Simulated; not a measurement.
Start of a relaxation of ZrC:

```
Zr C
1.0
     2.90144    0.00000    0.00000
    -1.45072    2.51272    0.00000
     0.00000    0.00000    8.29388
Zr C
2 2
Cartesian
  1.4507 0.8376 5.2345
  0.0000 1.6751 3.0594
  1.4507 0.8376 1.5008
  0.0000 1.6751 6.7931
```

The calculation used DFT PBE, scalar-relativistic, plane waves, PAW. Cutoff 420 eV, Gaussian smearing, Γ-centred meshes. Cell and atoms relax first on a coarse mesh, the cell is then made exact in the group found at 0.06 to 0.08 Å, and last on a converged mesh; the steps can't lower the symmetry of their start. No spin polarisation.

A guess keeps its type if space group and coordination stay and the shape of the cell changes little (axis ratios within about 15 %, angles within 6°); the volume may change.

Task: Does it keep its structure type, or change into something else?

Result: It doesn't keep its type. The symmetry goes from P-3m1 (No. 164) to P6_3/mmc (No. 194). The volume per atom grows by 2.1 %, from 15.1 to 15.4 Å³. The shortest distance goes from 2.29 Å (Zr–C) to 2.25 Å (Zr–C). Counting neighbours within 15 % of an atom's shortest distance, the start has C 3, Zr 3 and the end C 5, Zr 5. In detail, at the end Zr is surrounded by 5 C at 2.25–2.35 Å; C has 5 Zr at 2.25–2.35 Å.

```cif
data_structure
_symmetry_space_group_name_H-M 'P6_3/mmc'
_symmetry_Int_Tables_number 194
_cell_length_a 3.8907
_cell_length_b 3.8907
_cell_length_c 4.7072
_cell_angle_alpha 90.000
_cell_angle_beta 90.000
_cell_angle_gamma 120.000
_cell_volume 61.71
loop_
_atom_site_label
_atom_site_type_symbol
_atom_site_symmetry_multiplicity
_atom_site_Wyckoff_symbol
_atom_site_fract_x
_atom_site_fract_y
_atom_site_fract_z
_atom_site_occupancy
Zr1 Zr 2 c 0.66667 0.33333 0.75000 1
C1 C 2 d 0.66667 0.33333 0.25000 1
```

Formation energies are uncorrected and refer to the elements' standard structures at the same level.

Task: At what energy does it end?

Result: −0.59 eV/atom.

The last run used a 12×12×8 mesh (in the run's order of axes) for its 4-atom cell and Gaussian smearing of 0.10 eV. The reference form of C is held partly by dispersion forces, which this level lacks. A structure relaxed within its symmetry needn't be a true minimum. Another cell of the same search, in Fm-3m, lies 263 meV/atom lower, so this cell isn't the stable form at this level.

Cost: 5 of the runs behind this (inputs of 2 to 4 atoms; 1 unconverged or failed) lasted 6.6 to 43 s of wall time each (median 15 s), on one thread of Arm Neoverse V1. For example: PBE single point (4 atoms), 6.6 s; PBE cell relaxation (3 runs, 2 to 4 atoms), 14 to 20 s each. Launch command: `dft run input.yaml --threads 1 --pin off --max-ram 2560MiB --backend cpu --events-out ev --progress --plain --runs-dir out`. This isn't a like-for-like benchmark. The hosts were shared, and the program was a development build.
